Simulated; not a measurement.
Method: DFT PBE, scalar-relativistic, plane waves, PAW. All cells share a 420 eV cutoff and Γ-centred k meshes spaced at most about 0.3 Å⁻¹ (about 0.25 or finer for metals, 2π included). No spin polarisation.

Temperature and zero-point effects are left out.

Compare these two cells of Sn2HBr3, each relaxed at this level.

1.

```xyz
6
Lattice="4.3203 0.0000 0.0000 1.9437 5.7320 0.0000 0.0686 1.5024 8.3459" Properties=species:S:1:pos:R:3 pbc="T T T"
Sn    2.2573    1.0283    3.8380
Sn    5.8751    5.3198    0.9641
H     4.3143    5.6437    2.2481
Br    2.2362    1.7612    7.3953
Br    4.3902    2.2210    1.8708
Br    2.0506    4.9781    4.5485
```

2.

```xyz
6
Lattice="4.6930 0.0000 0.0000 0.0000 1.8820 10.0289 0.0000 -1.8820 10.0289" Properties=species:S:1:pos:R:3 pbc="T T T"
Sn    0.0000    0.0000    2.8712
Sn    2.3465    0.0000   17.6824
H     0.0000    0.0000   13.8651
Br    2.3465    0.0000    5.4787
Br    0.0000    0.0000    8.4727
Br    2.3465    0.0000   11.7987
```

Problem. Which is lower in energy, and by how much?

Solution. Cell 1 is lower, by 144 meV/atom. Cell 1 has space group P1 (No. 1), 34.4 Å³/atom and a gap of 1.93 eV on its mesh; cell 2 has space group Amm2 (No. 38), 29.5 Å³/atom and no gap. Counting Br or H atoms around Sn (for each partner element, those within 1.25 times its shortest distance or 1.15 times the sum of covalent radii, where it is the nearest in units of that sum or under 1.3; a slash parts the counts of unlike sites), cell 1 has Sn 4/5 and cell 2 has Sn 6/8. In cell 1, Sn on its first site has 1 H at 1.95 Å, 2 Br at 2.88–2.90 Å and 2 Br at 3.14–3.17 Å; around H lie 2 Sn at 1.95–2.05 Å, 1 Sn at 3.06 Å and 6 Br at 3.09–3.44 Å; Br on its first site has 1 Sn at 2.69 Å; 3 more sites not described. In cell 2, Sn on its first site is surrounded by 2 H at 2.11 Å, 4 Br at 3.20 Å and 2 Br at 3.51 Å; around H lie 2 Sn at 2.11 Å and 2 Br at 3.13 Å; around Br on its first site lie 2 Sn at 2.88 Å; 3 more sites not described. Origin: cell 1, invented, then shaken at random and relaxed again; cell 2, invented.

No dispersion correction is applied, so the spacing and binding between layers, chains or molecules are poorly described (P1, Amm2), and this can change margins and order among such cells. Kohn–Sham gaps at this level usually fall short of measured ones. With hydrogen, zero-point motion can shift such differences by 10 meV/atom or more. Cells relaxed within their symmetry can be saddle points.
